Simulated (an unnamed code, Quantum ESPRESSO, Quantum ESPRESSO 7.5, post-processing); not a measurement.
# Thickness dependence of honeycomb SnTe

What does each added layer of honeycomb SnTe bring in screening, and what does it do to the gap?

Program: Quantum ESPRESSO 7.5. Level of theory: plane-wave DFT, PBE, GBRV ultrasoft pseudopotentials (geometry by the unnamed code with PAW datasets; geometry under PBE and PBE-D3(BJ)). Results are calculated unless marked as measured.

Report form: the programs' logs are mostly left out.

## 1. The starting structure

The cell holds 2 atoms: 1 Te and 1 Sn. Cell: a = 4.180 Å, b = 4.180 Å, c = 18.690 Å, α = 90.0°, β = 90.0°, γ = 120.0°. It derives from SnTe. Vacuum lies along c.

This sheet is a model structure: its symmetry is held, and its stability is not tested here.

## 2. Geometry from the unnamed code, 1 layer

A relaxation in the unnamed code fixes the structure of this slab for the runs on it.

File input.yaml:

```yaml
crystal:
  lattice:
    - [4.18, 0.0, 0.0]
    - [-2.09, 3.6199861878, 0.0]
    - [0.0, 0.0, 18.69]
  atoms:
    - { symbol: Te, position: [0.6666666667, 0.3333333333, 0.454788657] }
    - { symbol: Sn, position: [0.3333333333, 0.6666666667, 0.545211343] }
kpoints:
  mp_grid: { grid: [6, 6, 1] }
hamiltonian:
  xc: pbe
scf:
  occupations: { method: fermi_dirac, width: 0.05 }
  convergence: { dr2_threshold: 1.0e-08 }
efield:
  axis: 3
  dipole_correction: true
  ramp_position: 0.97
  ramp_width: 0.04
relax:
  f_tol: 0.01
  cell: { fix: [c, alpha, beta] }
output:
  write_potential: true
  write_density: true
  volumetric_format: npy
```

Launch:

```console
$ dft run input.yaml --threads 4 --pin off --max-ram 8192MiB --backend cpu --events-out ev --progress --plain --runs-dir out
```

The job ended after 5.5 s (4 threads of Arm Neoverse V1, shared host; peak memory 0.54 GiB; 18 s of CPU time).

Step by step:

```csv
step,energy less that of the first step (eV),largest force component (eV/Å),pressure (GPa),volume (Å³)
1,0.0000,0.0354,0.00,282.81
2,0.0001,0.0637,0.05,283.77
3,-0.0002,0.0015,0.02,283.38
4*,-0.0002,0.0015,0.02,283.38
```

Relaxation steps marked * repeat the geometry before them on a plane-wave basis chosen anew for their cell, so energy and pressure can jump there. Relaxation step 2 was tried and not accepted.

Forces are held to the 6 operations that the run works with; a distortion that breaks them can't arise in this run.

```csv
cell as run,before,after,change
a (Å),4.180,4.184,+0.1 %
b (Å),4.180,4.184,+0.1 %
```

The relaxed structure:

```
Te Sn
1.0
     4.18420    0.00000    0.00000
    -2.09210    3.62362    0.00000
     0.00000    0.00000   18.69000
Te Sn
1 1
Cartesian
  2.0921 1.2079 8.5034
  0.0000 2.4157 10.1866
```

Read from the output:

```
free energy                                                      : -13004.4982 eV
Fermi energy                                                     : -1.303 eV
gap by band count                                                : 1.909 eV
symmetry operations                                              : 6
dipole along the normal                                          : 0.04643 e·Å
vacuum level at the upper face over a Fermi level inside the gap : 4.068 eV
vacuum level at the lower face over a Fermi level inside the gap : 4.622 eV
```

## 3. Ground state, 1 layer: no field

The zero-field run is the reference. tefield and dipfield are on already, so that all runs share k-points and boundary.

Level of this step: plane-wave DFT, PBE, GBRV ultrasoft pseudopotentials (Quantum ESPRESSO 7.5).

File n1.f0.in:

```
&control
  prefix = 'n1.f0'
  outdir = './out'
  pseudo_dir = './pseudo'
  calculation = 'scf'
  tprnfor = .true.
  tefield = .true.
  dipfield = .true.
/
&system
  ibrav = 0
  nat = 2
  ntyp = 2
  ecutwfc = 40
  ecutrho = 200
  occupations = 'smearing'
  smearing = 'fd'
  degauss = 0.004
  edir = 3
  emaxpos = 0.97
  eopreg = 0.04
  eamp = 0.0
  nbnd = 14
/
&electrons
  conv_thr = 1e-09
  mixing_beta = 0.4
  electron_maxstep = 120
  mixing_mode = 'plain'
/
ATOMIC_SPECIES
  Te  127.6000  te_pbe_v1.uspp.F.UPF
  Sn  118.7100  sn_pbe_v1.4.uspp.F.UPF
CELL_PARAMETERS angstrom
  4.18419573113321 -0.00000000000000 0.00000000000000
  -2.09209786556660 3.62361979756776 -0.00000000000000
  0.00000000000000 -0.00000000000000 18.69000000000000
ATOMIC_POSITIONS crystal
  Te  0.666666666667 0.333333333333 0.454969784462
  Sn  0.333333333333 0.666666666667 0.545030215538
K_POINTS automatic
  6 6 1 0 0 0
```

Launch:

```console
$ OMP_NUM_THREADS=1 mpirun -n 4 pw.x -nk 2 -in n1.f0.in > n1.f0.out
```

Read from the output:

| Quantity | Value |
| --- | --- |
| free energy | -2527.4154 eV |
| Fermi energy | -1.632 eV |
| dipole along the normal | 0.04616 e·Å |
| valence top, on the run's zero | -2.568 eV |
| conduction bottom, on the run's zero | -0.6629 eV |
| gap by band count | 1.905 eV |

The run needed 13 iterations to bring the estimated error under 1e-09 Ry; the largest force on any atom, held or free, is 0.01 eV/Å.

## 4. Potential by pp.x, 1 layer

plot_num = 11 writes the bare and Hartree potential. It leaves out exchange and correlation, which fade slowly, so it flattens close to the surface.

File n1.f0.pot.in:

```
&inputpp
  prefix = 'n1.f0'
  outdir = './out'
  filplot = 'n1.f0.pot.dat'
  plot_num = 11
/
```

Launch:

```console
$ OMP_NUM_THREADS=1 mpirun -n 4 pp.x -in n1.f0.pot.in > n1.f0.pot.out
```

Numbers from this step:

| Item | Value |
| --- | --- |
| slope of the potential above | 1.61e-4 eV/Å |
| upper vacuum line continued to the top atoms, over the valence top | 5.009 eV |
| slope of the potential below | -6.02e-5 eV/Å |
| lower vacuum line continued to the bottom atoms, over the valence top | 5.561 eV |
| vacuum level at the upper face over the valence top of the mesh | 5.010 eV |
| vacuum level at the lower face over the valence top of the mesh | 5.561 eV |

Electrostatic potential energy of an electron, with the sawtooth; zero at the highest filled level of the SCF mesh. Potential energy, planar mean against z:

```csv
z (Å),"potential energy, planar mean (eV)"
0.0,5.42
0.5,5.56
1.0,5.56
1.5,5.56
2.0,5.56
2.5,5.56
3.0,5.56
3.5,5.56
4.0,5.56
4.5,5.56
5.0,5.56
5.5,5.55
6.0,5.51
6.5,5.37
7.0,4.82
7.5,2.87
8.0,9.33
8.5,17.1
9.0,7.77
9.5,-3.78
10.0,-7.97
10.5,-6.50
11.0,0.102
11.5,3.60
12.0,4.60
12.5,4.89
13.0,4.98
13.5,5.00
14.0,5.01
14.5,5.01
15.0,5.01
15.5,5.01
16.0,5.01
16.5,5.01
17.0,5.01
17.5,5.01
18.0,5.01
18.5,5.28
```

## 5. Ground state, 1 layer: field 0.1 V/Å

eamp is the field in Hartree atomic units (1 a.u. = 51.42 V/Å). With dipfield on, it is the field in the vacuum beside an isolated sheet. The run starts from the density of the one before.

n1.f1.in, as its differences from the input of step 3:

```diff
@@ -1,3 +1,3 @@
 &control
-  prefix = 'n1.f0'
+  prefix = 'n1.f1'
   outdir = './out'
@@ -21,3 +21,3 @@
   eopreg = 0.04
-  eamp = 0.0
+  eamp = 0.00194469
   nbnd = 14
@@ -29,2 +29,3 @@
   mixing_mode = 'plain'
+  startingpot = 'file'
 /
```

Launch:

```console
$ cp -r out/n1.f0.save out/n1.f1.save
$ OMP_NUM_THREADS=1 mpirun -n 4 pw.x -nk 2 -in n1.f1.in > n1.f1.out
```

Numbers from this step:

| Quantity | Value |
| --- | --- |
| free energy | -2527.4219 eV |
| Fermi energy | -1.610 eV |
| dipole along the normal | 0.08386 e·Å |
| valence top, on the run's zero | -2.549 eV |
| conduction bottom, on the run's zero | -0.6379 eV |
| gap by band count | 1.911 eV |

## 6. Electrostatic potential, 1 layer

File n1.f1.pot.in:

```
&inputpp
  prefix = 'n1.f1'
  outdir = './out'
  filplot = 'n1.f1.pot.dat'
  plot_num = 11
/
```

Launch:

```console
$ OMP_NUM_THREADS=1 mpirun -n 4 pp.x -in n1.f1.pot.in > n1.f1.pot.out
```

Numbers from this step:

- slope of the potential above: 0.1001 eV/Å
- upper vacuum line continued to the top atoms, over the valence top: 4.862 eV
- slope of the potential below: 0.09992 eV/Å
- lower vacuum line continued to the bottom atoms, over the valence top: 5.694 eV

The slope in the vacuum is 0.100 eV/Å for an applied 0.10 V/Å, as it should be.

## 7. Bands along a path, 1 layer: no field

The density is frozen and the levels are solved along a path.

n1.f0.bands.in, as its differences from the input of step 5:

```diff
@@ -1,7 +1,6 @@
 &control
-  prefix = 'n1.f1'
+  prefix = 'n1.f0.bands'
   outdir = './out'
   pseudo_dir = './pseudo'
-  calculation = 'scf'
-  tprnfor = .true.
+  calculation = 'bands'
   tefield = .true.
@@ -21,3 +20,3 @@
   eopreg = 0.04
-  eamp = 0.00194469
+  eamp = 0.0
   nbnd = 14
@@ -25,7 +24,6 @@
 &electrons
-  conv_thr = 1e-09
+  conv_thr = 1e-07
   mixing_beta = 0.4
   electron_maxstep = 120
-  mixing_mode = 'plain'
-  startingpot = 'file'
+  mixing_mode = 'local-TF'
 /
@@ -41,3 +39,7 @@
   Sn  0.333333333333 0.666666666667 0.545030215538
-K_POINTS automatic
-  6 6 1 0 0 0
+K_POINTS crystal_b
+4
+  0.0000000000 0.0000000000 0.0000000000 12
+  0.5000000000 0.0000000000 0.0000000000 12
+  0.3333333333 0.3333333333 0.0000000000 12
+  0.0000000000 0.0000000000 0.0000000000 1
```

Launch:

```console
$ cp -r out/n1.f0.save out/n1.f0.bands.save
$ cp out/n1.f0.xml out/n1.f0.bands.xml
$ OMP_NUM_THREADS=1 mpirun -n 4 pw.x -nk 4 -in n1.f0.bands.in > n1.f0.bands.out
```

This step gave:

```
dipole along the normal              : 0.04616 e·Å
valence top, on the run's zero       : -2.568 eV
conduction bottom, on the run's zero : -0.6630 eV
gap by band count                    : 1.905 eV
```

Band numbers count within the set of bands kept for display. The electronic bands at the labelled points (eV, zero at the highest filled level of the SCF mesh; v1 is the highest filled band, c1 the lowest empty one):

```csv
point,v4,v3,v2,v1,c1,c2,c3,c4
Γ,-5.48,-0.24,0.00,0.00,2.11,3.73,3.73,4.68
halfway,-5.54,-2.10,-0.69,-0.15,2.05,3.89,4.15,5.33
M,-6.19,-2.40,-1.19,-0.92,2.12,3.08,4.12,5.60
halfway,-6.17,-2.52,-1.73,-0.83,2.42,3.60,3.73,6.04
K,-6.19,-2.88,-1.69,-0.90,2.08,3.75,4.26,7.07
halfway,-5.61,-2.13,-1.38,-0.13,2.58,3.50,4.15,5.58
Γ,-5.48,-0.24,0.00,0.00,2.11,3.73,3.73,4.68
```

Along this path the valence top lies at Γ and the conduction bottom between Γ and M.

## 8. Polarisability from the dipole between 0 and 0.1 V/A, 1 layer

This step gave:

```
change of slope in the vacuum : 0.09997 eV/Å
polarisability a cell         : 5.431 Å³
sheet polarisability 4πα/A    : 4.501 Å
```

Table of change of the potential energy, second field less first by z:

z (Å), change of the potential energy, second field less first (eV) and a bar from the least value:
```
        0     -0.362 ######
        1     -0.617 
        2     -0.517 ##
        3     -0.417 #####
        4     -0.317 #######
        5     -0.217 ##########
        6     -0.120 ############
        7     -0.039 ##############
        8     -0.003 ###############
        9      0.001 ###############
       10     -0.001 ###############
       11      0.008 ###############
       12      0.052 ################
       13      0.137 ##################
       14      0.234 ####################
       15      0.333 #######################
       16      0.433 #########################
       17      0.533 ############################
       18      0.633 ##############################
```

## 9. Geometry from the unnamed code, 2 layers

Level of this step: plane-wave DFT, PBE-D3(BJ), unnamed-code PAW (unnamed code).

System of this step: honeycomb SnTe, 2 layers, AA' stacking. The cell holds 4 atoms: 2 Te and 2 Sn. Cell: a = 4.180 Å, b = 4.180 Å, c = 23.680 Å, α = 90.0°, β = 90.0°, γ = 120.0°. It derives from SnTe. Vacuum lies along c.

input.yaml, the sections that differ from step 2:

```yaml
crystal:
  lattice:
    - [4.18, 0.0, 0.0]
    - [-2.09, 3.6199861878, 0.0]
    - [0.0, 0.0, 23.68]
  atoms:
    - { symbol: Te, position: [0.6666666667, 0.3333333333, 0.3589527027] }
    - { symbol: Sn, position: [0.3333333333, 0.6666666667, 0.4303209459] }
    - { symbol: Te, position: [0.3333333333, 0.6666666667, 0.5696790541] }
    - { symbol: Sn, position: [0.6666666667, 0.3333333333, 0.6410472973] }
hamiltonian:
  xc: pbe
  dispersion: d3bj
# kpoints, scf, efield, relax, output: as in step 2
```

Launch:

```console
$ dft run input.yaml --threads 4 --pin off --max-ram 8192MiB --backend cpu --events-out ev --progress --plain --runs-dir out
```

The job ended after 15 s (4 threads; peak memory 0.68 GiB).

Step by step:

```csv
step,energy less that of the first step (eV),largest force component (eV/Å),pressure (GPa),volume (Å³)
1,0.0000,0.6741,0.46,358.31
2,-0.1510,0.2232,0.04,359.67
3,-0.1696,0.4549,-0.40,356.39
4,-0.1896,0.0178,-0.07,351.50
5,-0.1903,0.0066,0.00,349.12
6*,-0.1898,0.0065,0.00,349.12
```

Relaxation steps marked * repeat the geometry before them on a plane-wave basis chosen anew for their cell, so energy and pressure can jump there.

```csv
cell as run,before,after,change
a (Å),4.180,4.126,-1.3 %
b (Å),4.180,4.126,-1.3 %
```

The atoms that moved most (Å, along periodic axes as changes of fractional coordinates times the final cell, across vacuum about the mean position):

```csv
atom,dx,dy,dz,length
Sn4,0.000,0.000,0.377,0.377
Te1,0.000,0.000,-0.374,0.374
Sn2,0.000,0.000,-0.359,0.359
Te3,0.000,0.000,0.356,0.356
```

The relaxed structure:

```xyz
4
Lattice="4.1260 0.0000 0.0000 -2.0630 3.5732 0.0000 0.0000 0.0000 23.6800" Properties=species:S:1:pos:R:3
Te    2.0630    1.1911    8.1259
Sn    0.0000    2.3821    9.8313
Te    0.0000    2.3821   13.8462
Sn    2.0630    1.1911   15.5567
```

This step gave:

- free energy: -26010.0185 eV
- Fermi energy: 0.6287 eV
- gap by band count: 1.199 eV
- dipole along the normal: 0.08077 e·Å
- vacuum level at the upper face over a Fermi level inside the gap: 3.814 eV
- vacuum level at the lower face over a Fermi level inside the gap: 4.805 eV

## 10. SCF with pw.x, 2 layers: no field

Level of this step: plane-wave DFT, PBE, GBRV ultrasoft pseudopotentials (Quantum ESPRESSO 7.5).

File n2.f0.in:

```
&control
  prefix = 'n2.f0'
  outdir = './out'
  pseudo_dir = './pseudo'
  calculation = 'scf'
  tprnfor = .true.
  tefield = .true.
  dipfield = .true.
/
&system
  ibrav = 0
  nat = 4
  ntyp = 2
  ecutwfc = 40
  ecutrho = 200
  occupations = 'smearing'
  smearing = 'fd'
  degauss = 0.004
  edir = 3
  emaxpos = 0.97
  eopreg = 0.04
  eamp = 0.0
  nbnd = 24
/
&electrons
  conv_thr = 1e-09
  mixing_beta = 0.4
  electron_maxstep = 120
  mixing_mode = 'plain'
/
ATOMIC_SPECIES
  Te  127.6000  te_pbe_v1.uspp.F.UPF
  Sn  118.7100  sn_pbe_v1.4.uspp.F.UPF
CELL_PARAMETERS angstrom
  4.12600449508186 0.00000000000000 0.00000000000000
  -2.06300224754093 3.57322470886967 -0.00000000000000
  0.00000000000000 -0.00000000000000 23.68000000000000
ATOMIC_POSITIONS crystal
  Te  0.666666666667 0.333333333333 0.343153241218
  Sn  0.333333333333 0.666666666667 0.415171786732
  Te  0.333333333333 0.666666666667 0.584720922036
  Sn  0.666666666667 0.333333333333 0.656954050014
K_POINTS automatic
  6 6 1 0 0 0
```

Launch:

```console
$ OMP_NUM_THREADS=1 mpirun -n 4 pw.x -nk 2 -in n2.f0.in > n2.f0.out
```

Read from the output:

* free energy: -5054.8023 eV
* Fermi energy: 0.1011 eV
* dipole along the normal: 0.08020 e·Å
* valence top, on the run's zero: -0.5003 eV
* conduction bottom, on the run's zero: 0.6854 eV
* gap by band count: 1.186 eV

## 11. Potential by pp.x, 2 layers

File n2.f0.pot.in:

```
&inputpp
  prefix = 'n2.f0'
  outdir = './out'
  filplot = 'n2.f0.pot.dat'
  plot_num = 11
/
```

Launch:

```console
$ OMP_NUM_THREADS=1 mpirun -n 4 pp.x -in n2.f0.pot.in > n2.f0.pot.out
```

This step gave:

```
slope of the potential above                                          : 2.59e-4 eV/Å
upper vacuum line continued to the top atoms, over the valence top    : 4.417 eV
slope of the potential below                                          : -8.45e-5 eV/Å
lower vacuum line continued to the bottom atoms, over the valence top : 5.403 eV
vacuum level at the upper face over the valence top of the mesh       : 4.419 eV
vacuum level at the lower face over the valence top of the mesh       : 5.403 eV
```

## 12. Self-consistent run, 2 layers: field 0.1 V/Å

n2.f1.in, as its differences from the input of step 10:

```diff
@@ -1,3 +1,3 @@
 &control
-  prefix = 'n2.f0'
+  prefix = 'n2.f1'
   outdir = './out'
@@ -21,3 +21,3 @@
   eopreg = 0.04
-  eamp = 0.0
+  eamp = 0.00194469
   nbnd = 24
@@ -29,2 +29,3 @@
   mixing_mode = 'plain'
+  startingpot = 'file'
 /
```

Launch:

```console
$ cp -r out/n2.f0.save out/n2.f1.save
$ OMP_NUM_THREADS=1 mpirun -n 4 pw.x -nk 2 -in n2.f1.in > n2.f1.out
```

This step gave:

- free energy: -5054.8141 eV
- Fermi energy: 0.1248 eV
- dipole along the normal: 0.1561 e·Å
- valence top, on the run's zero: -0.5019 eV
- conduction bottom, on the run's zero: 0.7387 eV
- gap by band count: 1.241 eV

## 13. Potential by pp.x, 2 layers

File n2.f1.pot.in:

```
&inputpp
  prefix = 'n2.f1'
  outdir = './out'
  filplot = 'n2.f1.pot.dat'
  plot_num = 11
/
```

Launch:

```console
$ OMP_NUM_THREADS=1 mpirun -n 4 pp.x -in n2.f1.pot.in > n2.f1.pot.out
```

Numbers from this step:

```
slope of the potential above                                          : 0.1002 eV/Å
upper vacuum line continued to the top atoms, over the valence top    : 4.336 eV
slope of the potential below                                          : 0.09989 eV/Å
lower vacuum line continued to the bottom atoms, over the valence top : 5.509 eV
```

The slope in the vacuum is 0.100 eV/Å for an applied 0.10 V/Å, as it should be.

## 14. Bands along a path, 2 layers: no field

n2.f0.bands.in, as its differences from the input of step 12:

```diff
@@ -1,7 +1,6 @@
 &control
-  prefix = 'n2.f1'
+  prefix = 'n2.f0.bands'
   outdir = './out'
   pseudo_dir = './pseudo'
-  calculation = 'scf'
-  tprnfor = .true.
+  calculation = 'bands'
   tefield = .true.
@@ -21,3 +20,3 @@
   eopreg = 0.04
-  eamp = 0.00194469
+  eamp = 0.0
   nbnd = 24
@@ -25,7 +24,6 @@
 &electrons
-  conv_thr = 1e-09
+  conv_thr = 1e-07
   mixing_beta = 0.4
   electron_maxstep = 120
-  mixing_mode = 'plain'
-  startingpot = 'file'
+  mixing_mode = 'local-TF'
 /
@@ -43,3 +41,7 @@
   Sn  0.666666666667 0.333333333333 0.656954050014
-K_POINTS automatic
-  6 6 1 0 0 0
+K_POINTS crystal_b
+4
+  0.0000000000 0.0000000000 0.0000000000 12
+  0.5000000000 0.0000000000 0.0000000000 12
+  0.3333333333 0.3333333333 0.0000000000 12
+  0.0000000000 0.0000000000 0.0000000000 1
```

Launch:

```console
$ cp -r out/n2.f0.save out/n2.f0.bands.save
$ cp out/n2.f0.xml out/n2.f0.bands.xml
$ OMP_NUM_THREADS=1 mpirun -n 4 pw.x -nk 4 -in n2.f0.bands.in > n2.f0.bands.out
```

This step gave:

| Property | Result |
| --- | --- |
| dipole along the normal | 0.08020 e·Å |
| valence top, on the run's zero | -0.4845 eV |
| conduction bottom, on the run's zero | 0.6854 eV |
| gap by band count | 1.170 eV |

Band numbers count within the set of bands kept for display. The electronic bands at the labelled points (eV, zero at the highest filled level of the SCF mesh; v1 is the highest filled band, c1 the lowest empty one):

```csv
point,v4,v3,v2,v1,c1,c2,c3,c4
Γ,-0.50,-0.13,-0.01,-0.01,1.66,2.40,3.25,3.25
halfway,-1.23,-1.04,-0.74,-0.09,1.41,2.05,3.29,3.61
M,-1.75,-1.72,-1.26,-1.02,1.46,1.92,2.37,3.18
halfway,-2.44,-1.89,-1.57,-0.93,1.64,2.26,2.88,3.05
K,-2.49,-1.89,-1.55,-1.00,1.27,1.92,2.97,3.24
halfway,-1.97,-1.49,-0.99,-0.09,1.92,2.47,3.06,3.40
Γ,-0.50,-0.13,-0.01,-0.01,1.66,2.40,3.25,3.25
```

Along this path the valence top lies between K and Γ and the conduction bottom between Γ and M.

## 15. Polarisability from the dipole between 0 and 0.1 V/A, 2 layers

Read from the output:

| Property | Result |
| --- | --- |
| change of slope in the vacuum | 0.09994 eV/Å |
| polarisability a cell | 10.94 Å³ |
| sheet polarisability 4πα/A | 9.327 Å |

Change of the potential energy, second field less first against z:

z (Å), change of the potential energy, second field less first (eV) and a bar from the least value:
```
        0     -0.365 ######
        1     -0.624 
        2     -0.524 ##
        3     -0.424 #####
        4     -0.324 #######
        5     -0.225 ##########
        6     -0.132 ############
        7     -0.065 ##############
        8     -0.045 ##############
        9     -0.046 ##############
       10     -0.046 ##############
       11     -0.034 ###############
       12      0.008 ################
       13      0.045 #################
       14      0.051 #################
       15      0.049 #################
       16      0.051 #################
       17      0.077 #################
       18      0.150 ###################
       19      0.245 ######################
       20      0.344 ########################
       21      0.444 ###########################
       22      0.544 #############################
       23      0.580 ##############################
```

[end of part 1 of 2]

[Logs are printed without paths, hosts, clocks, repeated set-up lines and the standing remarks that a program may print on its own settings, such as how far it seeks lower states.]

[Hosts, paths, dates, database ids (printed as entryN), source tags and the programs' standing remarks are cut or masked in the printed files.]

[Maps of the electrostatic potential energy from the unnamed code leave out the sawtooth potential of an applied field or a dipole correction, so their vacuum need not be flat; planar profiles and work functions include it.]
